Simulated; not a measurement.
Simulated. Plane-wave DFT: an element X is put into a periodic supercell of the crystal below and the atoms relax. X is one of the candidates, and is told by the neutral defect's formation energy over the elements (uncorrected), its moments where the run had spin, and its relaxed neighbours, eight at most.

```
cell
1.0
     8.4550    0.0000    0.0000
     0.0000    4.0102    0.0000
     0.0000    0.0000    6.0591
La Si
4 4
Direct
  0.8202 0.2500 0.1137
  0.3202 0.2500 0.3863
  0.1798 0.7500 0.8863
  0.6798 0.7500 0.6137
  0.9667 0.2500 0.6166
  0.4667 0.2500 0.8834
  0.0333 0.7500 0.3834
  0.5333 0.7500 0.1166
```

- host atoms in supercell: 32
- functional: PBE
- wave cutoff: 420 eV
- k mesh: 3, 3, 3
- k shift: 0, 0, 0 mesh steps
- gaussian smearing: 0.05 eV
- start displacement: 0 angstrom
- electrons started on: no chosen atoms
- candidate elements: C, O, P, Cu, Se, Hf
- found formation energy: 1.103 eV
- found largest move from host sites: 0.138 angstrom

| supercell vector | supercell times a (host cell vectors) | supercell times b (host cell vectors) | supercell times c (host cell vectors) |
| --- | --- | --- | --- |
| A | 0 | -2 | 1 |
| B | 0 | 2 | 1 |
| C | -1 | 0 | -1 |

```csv
change element,change kind,change place a (host cell vectors),change place b (host cell vectors),change place c (host cell vectors)
X,on Si,-0.0333,-0.75,0.6166
```

| found neighbour element | found neighbour distance (angstrom) |
| --- | --- |
| Si | 2.451 |
| Si | 2.451 |

**Question.** Which element is X?

**Answer.** Cu.

Caveats: the atoms kept the symmetry of the start, so a distorted state could lie lower; the supercell is small.

Wall time of the runs: PBE single point (32 atoms), 5.9 s; PBE cell relaxation (2 runs, 8 atoms), 13 to 27 s each; PBE relaxation (32 atoms), 78 s. They ran on 8 threads of Intel Xeon 6975P-C (Granite Rapids). Launch command: `dft run input.yaml --threads 8 --pin off --max-ram 14336MiB --backend cpu --events-out ev --progress --plain --runs-dir out`. Each time covers all that its run computed. The machines were shared, so the times are rough. The program was a development build.
